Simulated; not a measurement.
**Energy ranking of Al2GaSb3 structures**

Method: DFT PBE, scalar-relativistic, plane waves, PAW. Settings: cutoff 420 eV, Γ-centred meshes spaced at most about 0.3 Å⁻¹, and about 0.25 Å⁻¹ or finer for metals (2π included), Gaussian smearing. No spin polarisation.

Formation energies are uncorrected and refer to the elements' standard structures at the same level.

All energies are static (0 K, no zero-point motion). Larger cells and other orderings weren't all tried, so the list isn't exhaustive. These runs have no spin–orbit coupling, which can matter for Sb.

Invented guesses were relaxed alike, and ends that match in structure were merged. ΔE counts from the first row. Coordination counts Sb atoms around Al and Ga (those within 1.25 times the shortest such distance or 1.15 times the sum of covalent radii; a plus sign parts nearer from farther groups; the shortest distance is added where it is long for a bond; a slash parts the counts of unlike sites). The ends were matched against large subsets of the Crystallography Open Database and the Materials Project, so a missing match doesn't prove that a structure is unreported.

```csv
#,reached from,type and space group,atoms,Å³/atom,coordination,ΔE (meV/atom),gap on mesh (eV),in databases
1,Ho2Ga3Cu type (P3m1),P3m1 (No. 156),6,24.6,"Al 3/6, Ga 3+4",0,0.00,no match
2,Hf2CuSb3 type (P-4m2),P-4m2 (No. 115),6,23.4,"Al 5+2, Ga 4+4",65,0.00,no match
3,random cell,R3m (No. 160),6,26.3,"Al 3/6, Ga 6+3 from 3.4 Å",178,0.00,no match
4,YB2Ir3 type (P6/mmm),P6/mmm (No. 191),6,28.3,"Al 6, Ga 12 from 4.0 Å",229,0.00,no match
5,Zr2VCo3 type (R-3m),R-3m (No. 166),6,25.9,"Al 9 from 3.3 Å, Ga 6",281,0.00,no match
6,random cell,Cmmm (No. 65),6,36.6,"Al 2, Ga 4",421,0.00,no match
```

The lowest: Space group P3m1 (No. 156), trigonal, a = 4.191 Å, c = 9.694 Å. Al on its first site has 6 Sb at 2.89 Å and 1 Al at 3.13 Å; Al on its second site is surrounded by 3 Ga at 2.76 Å, 3 Sb at 2.88 Å and 1 Al at 3.13 Å; around Ga lie 3 Al at 2.76 Å, 3 Sb at 2.94 Å and 4 Sb at 3.64–3.77 Å; Sb on its first site has 6 Al at 2.88–2.89 Å; around Sb on its second site lie 3 Ga at 2.94 Å and 3 Sb at 3.12 Å; 1 more site not described. Its energy over the elements is +0.09 eV/atom. The separate elements lie lower, so it is unstable against them. An observed structure of this formula, if there is one, may be missing.

```yaml
crystal:
  lattice:
    - [4.19138, 0.00000, 0.00000]
    - [-2.09569, 3.62984, 0.00000]
    - [0.00000, 0.00000, 9.69431]
  atoms:
    - { symbol: Al, position: [0.33333, 0.66667, 0.73591] }
    - { symbol: Al, position: [0.33333, 0.66667, 0.41260] }
    - { symbol: Ga, position: [0.00000, 0.00000, 0.27519] }
    - { symbol: Sb, position: [0.66667, 0.33333, 0.57357] }
    - { symbol: Sb, position: [0.66667, 0.33333, 0.10334] }
    - { symbol: Sb, position: [0.00000, 0.00000, 0.89938] }
```

The second: Space group P-4m2 (No. 115), tetragonal, a = 4.119 Å, c = 8.279 Å. Al has 5 Sb at 2.91–2.94 Å, 2 Ga at 3.22 Å and 2 Sb at 3.22 Å; around Ga lie 4 Sb at 2.91 Å, 4 Al at 3.22 Å and 4 Sb at 3.55 Å; Sb on a site of symmetry -4m2 is surrounded by 4 Ga at 2.91 Å, 4 Al at 3.22 Å and 4 Sb at 3.55 Å; Sb on a site of symmetry 2mm is surrounded by 5 Al at 2.91–2.94 Å, 2 Ga at 3.55 Å and 2 Sb at 3.55 Å. Counting Sb atoms around Al and Ga, the first has Al 3/6, Ga 3+4 and the second has Al 5+2, Ga 4+4. Cells relaxed within their symmetry can be saddle points. Some candidate types were left out of the draw beforehand, so a known form may be missing.
